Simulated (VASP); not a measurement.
Runs of VASP 6.6.1 on CsRe. The structure is cubic, space group F-43m (No. 216). The conventional cell has a = 6.845 Å, b = 6.845 Å, c = 6.845 Å, α = 90.00°, β = 90.00°, γ = 90.00°. Around Cs (site symmetry -43m) lie 4 Re at 2.96 Å. Re (site symmetry -43m) has 4 Cs at 2.96 Å as nearest neighbours. The cell was built by a generator and needn't be a form met in nature.

```tsv
level	pressure (GPa)
AM05	-2.4
RPBE	0.5
BLYP	2.2
r2SCAN	-1.3
PW91	(b)
SCAN	(a)
revPBE	0.1
TPSS	-1.3
```

Alike in all rows: task band structure; potentials or basis VASP PAW PBE potentials, release 64 (Cs_sv, Re); no spin polarisation; cell as given; k mesh 7 × 7 × 7; cutoff (eV) 520; smearing fermi-dirac 0.05 eV.

Task: Fill in the values left out.

Result: (a) -0.8; (b) -0.9.

Caveats: the PAW data sets were made with another functional, which shifts forces and pressure a little.

Runs at the PBE level aren't shown here.

Run times: 8 timed runs behind this (inputs of 2 atoms) took 78 s to 6.7 min of wall time each (median 1.7 min), on one MPI rank of Intel Xeon Platinum 8259CL (Skylake/Cascade Lake). The hosts were shared with other jobs, which can slow a run.
